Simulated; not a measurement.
This is a relaxation of cell and atoms with the program on YOF (PbFCl type); the level of theory is PBEsol. The starting cell comes from a relaxation with PBE.

```yaml
crystal:
  lattice:
    - [3.9297202234, 0.0, 0.0]
    - [0.0, 3.9297202234, 0.0]
    - [0.0, 0.0, 5.5012073843]
  atoms:
    - { symbol: O, position: [0.5, 0.5, 0.0] }
    - { symbol: O, position: [0.0, 0.0, 0.0] }
    - { symbol: "Y", position: [0.5, 0.0, 0.8066787962] }
    - { symbol: "Y", position: [0.0, 0.5, 0.1933212038] }
    - { symbol: F, position: [0.5, 0.0, 0.4077634134] }
    - { symbol: F, position: [0.0, 0.5, 0.5922365866] }
kpoints:
  mp_grid: { grid: [6, 6, 4] }
hamiltonian:
  xc: pbesol
scf:
  occupations: { method: fermi_dirac, width: 0.02 }
relax:
  f_tol: 0.005
  cell: {}
```

The trajectory has 11 recorded frames, each with fractional positions and then forces in eV/Å along x, y and z. The last, and any step after a large change of cell, is solved on a basis re-selected at its cell; pressure is positive in compression.

Step 1: energy 0.0 meV/atom from step 1, largest force component 0.103 eV/Å, pressure -4.57 GPa; a = 3.930 Å, b = 3.930 Å, c = 5.501 Å, α = 90.00°, β = 90.00°, γ = 90.00°
```
O  0.5000 0.5000 0.0000     0.000   0.000   0.000
O  0.0000 0.0000 0.0000     0.000   0.000   0.000
Y  0.5000 0.0000 0.8067     0.000   0.000   0.099
Y  0.0000 0.5000 0.1933     0.000   0.000  -0.099
F  0.5000 0.0000 0.4078     0.000   0.000   0.103
F  0.0000 0.5000 0.5922     0.000   0.000  -0.103
```

Step 2 (rejected): energy +5.2 meV/atom from step 1, largest force component 0.829 eV/Å, pressure +2.83 GPa; a = 3.844 Å, b = 3.844 Å, c = 5.275 Å, α = 90.00°, β = 90.00°, γ = 90.00°
```
O  0.5000 0.5000 0.0000     0.000   0.000   0.000
O  0.0000 0.0000 0.0000     0.000   0.000   0.000
Y  0.5000 0.0000 0.7957     0.000   0.000   0.829
Y  0.0000 0.5000 0.2043     0.000   0.000  -0.829
F  0.5000 0.0000 0.3842     0.000   0.000   0.252
F  0.0000 0.5000 0.6158     0.000   0.000  -0.252
```

Step 3: energy -9.3 meV/atom from step 1, largest force component 0.408 eV/Å, pressure +1.24 GPa; a = 3.860 Å, b = 3.860 Å, c = 5.442 Å, α = 90.00°, β = 90.00°, γ = 90.00°
```
O  0.5000 0.5000 0.0000     0.000   0.000   0.000
O  0.0000 0.0000 0.0000     0.000   0.000   0.000
Y  0.5000 0.0000 0.8067     0.000   0.000  -0.408
Y  0.0000 0.5000 0.1933     0.000   0.000   0.408
F  0.5000 0.0000 0.4053     0.000   0.000  -0.078
F  0.0000 0.5000 0.5947     0.000   0.000   0.078
```

Problem. Estimate where the relaxation ends.

Solution.
Step 4: energy -10.7 meV/atom from step 1, largest force component 0.036 eV/Å, pressure +0.02 GPa; a = 3.864 Å, b = 3.864 Å, c = 5.438 Å, α = 90.00°, β = 90.00°, γ = 90.00°
```
O  0.5000 0.5000 0.0000     0.000   0.000   0.000
O  0.0000 0.0000 0.0000     0.000   0.000   0.000
Y  0.5000 0.0000 0.8036     0.000   0.000   0.036
Y  0.0000 0.5000 0.1964     0.000   0.000  -0.036
F  0.5000 0.0000 0.4019     0.000   0.000  -0.005
F  0.0000 0.5000 0.5981     0.000   0.000   0.005
```

Step 5: energy -10.7 meV/atom from step 1, largest force component 0.017 eV/Å, pressure +0.02 GPa; a = 3.862 Å, b = 3.862 Å, c = 5.447 Å, α = 90.00°, β = 90.00°, γ = 90.00°
```
O  0.5000 0.5000 0.0000     0.000   0.000   0.000
O  0.0000 0.0000 0.0000     0.000   0.000   0.000
Y  0.5000 0.0000 0.8037     0.000   0.000   0.014
Y  0.0000 0.5000 0.1963     0.000   0.000  -0.014
F  0.5000 0.0000 0.4026     0.000   0.000  -0.017
F  0.0000 0.5000 0.5974     0.000   0.000   0.017
```

Step 6: energy -10.7 meV/atom from step 1, largest force component 0.009 eV/Å, pressure -0.02 GPa; a = 3.858 Å, b = 3.858 Å, c = 5.454 Å, α = 90.00°, β = 90.00°, γ = 90.00°
```
O  0.5000 0.5000 0.0000     0.000   0.000   0.000
O  0.0000 0.0000 0.0000     0.000   0.000   0.000
Y  0.5000 0.0000 0.8035     0.000   0.000  -0.009
Y  0.0000 0.5000 0.1965     0.000   0.000   0.009
F  0.5000 0.0000 0.4020     0.000   0.000   0.009
F  0.0000 0.5000 0.5980     0.000   0.000  -0.009
```

Step 7: energy -10.7 meV/atom from step 1, largest force component 0.000 eV/Å, pressure 0.00 GPa; a = 3.857 Å, b = 3.857 Å, c = 5.457 Å, α = 90.00°, β = 90.00°, γ = 90.00°
```
O  0.5000 0.5000 0.0000     0.000   0.000   0.000
O  0.0000 0.0000 0.0000     0.000   0.000   0.000
Y  0.5000 0.0000 0.8034     0.000   0.000   0.000
Y  0.0000 0.5000 0.1966     0.000   0.000   0.000
F  0.5000 0.0000 0.4022     0.000   0.000   0.000
F  0.0000 0.5000 0.5978     0.000   0.000   0.000
```

Step 8: energy -9.0 meV/atom from step 1, largest force component 0.001 eV/Å, pressure -0.28 GPa; a = 3.857 Å, b = 3.857 Å, c = 5.457 Å, α = 90.00°, β = 90.00°, γ = 90.00°
```
O  0.5000 0.5000 0.0000     0.000   0.000   0.000
O  0.0000 0.0000 0.0000     0.000   0.000   0.000
Y  0.5000 0.0000 0.8034     0.000   0.000   0.000
Y  0.0000 0.5000 0.1966     0.000   0.000   0.000
F  0.5000 0.0000 0.4022     0.000   0.000   0.001
F  0.0000 0.5000 0.5978     0.000   0.000  -0.001
```

Step 9: energy -9.2 meV/atom from step 1, largest force component 0.002 eV/Å, pressure +0.08 GPa; a = 3.850 Å, b = 3.850 Å, c = 5.456 Å, α = 90.00°, β = 90.00°, γ = 90.00°
```
O  0.5000 0.5000 0.0000     0.000   0.000   0.000
O  0.0000 0.0000 0.0000     0.000   0.000   0.000
Y  0.5000 0.0000 0.8030     0.000   0.000  -0.002
Y  0.0000 0.5000 0.1970     0.000   0.000   0.002
F  0.5000 0.0000 0.4017     0.000   0.000  -0.001
F  0.0000 0.5000 0.5983     0.000   0.000   0.001
```

Step 10: energy -9.2 meV/atom from step 1, largest force component 0.000 eV/Å, pressure 0.00 GPa; a = 3.850 Å, b = 3.850 Å, c = 5.457 Å, α = 90.00°, β = 90.00°, γ = 90.00°
```
O  0.5000 0.5000 0.0000     0.000   0.000   0.000
O  0.0000 0.0000 0.0000     0.000   0.000   0.000
Y  0.5000 0.0000 0.8030     0.000   0.000   0.000
Y  0.0000 0.5000 0.1970     0.000   0.000   0.000
F  0.5000 0.0000 0.4018     0.000   0.000   0.000
F  0.0000 0.5000 0.5982     0.000   0.000   0.000
```

Step 11: energy -9.0 meV/atom from step 1, largest force component 0.000 eV/Å, pressure -0.01 GPa; a = 3.850 Å, b = 3.850 Å, c = 5.457 Å, α = 90.00°, β = 90.00°, γ = 90.00°
```
O  0.5000 0.5000 0.0000     0.000   0.000   0.000
O  0.0000 0.0000 0.0000     0.000   0.000   0.000
Y  0.5000 0.0000 0.8030     0.000   0.000   0.000
Y  0.0000 0.5000 0.1970     0.000   0.000   0.000
F  0.5000 0.0000 0.4018     0.000   0.000   0.000
F  0.0000 0.5000 0.5982     0.000   0.000   0.000
```

The walk took 9 steps and changed the volume by -4.8 %. The last SCF, on a fresh basis, lies 9.0 meV an atom below the first. Final cell: it is tetragonal, P4/nmm (No. 129); a = 3.850 Å, c = 5.457 Å in the conventional setting, 13.48 Å³ an atom. O has 4 Y at 2.20 Å; Y has 1 F at 2.19 Å and 4 O at 2.20 Å; F has 1 Y at 2.19 Å.

Command: `dft run input.yaml --threads 2 --pin off --max-ram 20275MiB --backend cpu --events-out ev --progress --plain --runs-dir out`. Wall time 14 s on 2 threads of AMD EPYC 7R13 Processor (Zen 3), with other jobs on the host, load about 3.3 per core; peak host memory 0.61 GiB.

The cell comes from a prototype generator: it can be a known phase or a hypothetical one. Spin polarisation is off.
